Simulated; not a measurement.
Level of theory: DFT PBE, scalar-relativistic, plane waves, PAW. Settings: cutoff 420 eV, Γ-centred meshes spaced at most about 0.3 Å⁻¹, and about 0.25 Å⁻¹ or finer for metals (2π included), Gaussian smearing. No spin polarisation.

All energies are static (0 K, no zero-point motion).

Question: Order these relaxed structures of PdPt₂Se₃ by energy, lowest first, with the energy over the lowest of them.
A.

```
Pd Pt Se
1.0
     3.71106    2.14258    2.73698
    -3.71106    2.14258    2.73698
     0.00000   -4.28516    2.73698
Pd Pt Se
1 2 3
Direct
  0.50000 0.50000 0.50000
  0.15969 0.15969 0.15969
  0.84031 0.84031 0.84031
  0.00000 0.50000 0.50000
  0.50000 0.00000 0.50000
  0.50000 0.50000 0.00000
```

B.

```
Pd Pt Se
1.0
     5.09323    0.00000    0.00000
     0.00000    5.09323    0.00000
     0.00000    0.00000    7.08273
Pd Pt Se
1 2 3
Direct
  0.50000 0.50000 0.00000
  0.00000 0.50000 0.00000
  0.50000 0.00000 0.00000
  0.50000 0.50000 0.33350
  0.50000 0.50000 0.66650
  0.00000 0.00000 0.00000
```

C.

```
Pd Pt Se
1.0
     3.74294    0.00000    0.00000
    -1.87147    3.24148    0.00000
     0.00000    0.00000    9.19053
Pd Pt Se
1 2 3
Cartesian
  0.0000 0.0000 0.0000
  0.0000 2.1610 6.1601
  1.8715 1.0805 3.0304
  0.0000 2.1610 1.5984
  1.8715 1.0805 7.5921
  0.0000 0.0000 4.5953
```

D.

```
Pd Pt Se
1.0
     6.49742    0.00000    0.00000
    -3.24871    5.62693    0.00000
     0.00000    0.00000    3.58247
Pd Pt Se
1 2 3
Direct
  0.00000 0.00000 0.00000
  0.66667 0.33333 0.00000
  0.33333 0.66667 0.00000
  0.50000 0.50000 0.50000
  0.50000 0.00000 0.50000
  0.00000 0.50000 0.50000
```

Answer: C (0 meV/atom), A (416 meV/atom), D (567 meV/atom), B (614 meV/atom). Forms: C P-3m1; A R-3m; D P6/mmm; B P4/mmm. Counting Se atoms around Pd and Pt (those within 1.25 times the shortest such distance or 1.15 times the sum of covalent radii; the shortest distance is added where it exceeds 1.18 times the sum of covalent radii): C has Pd 6, Pt 6; A has Pd 6, Pt 3; D has Pd 12 from 3.7 Å, Pt 6; B has Pd 2, Pt 2. B holds Se–Se pairs (shortest 2.36 Å) (bonds between like non-metal atoms; other contacts aren't counted). All come from invented guesses.

Spin–orbit coupling, which can matter for Pt, is left out. Cells relaxed within their symmetry can be saddle points. Some structure types and database cells were kept out of the candidates from the start, so a known form may be missing.
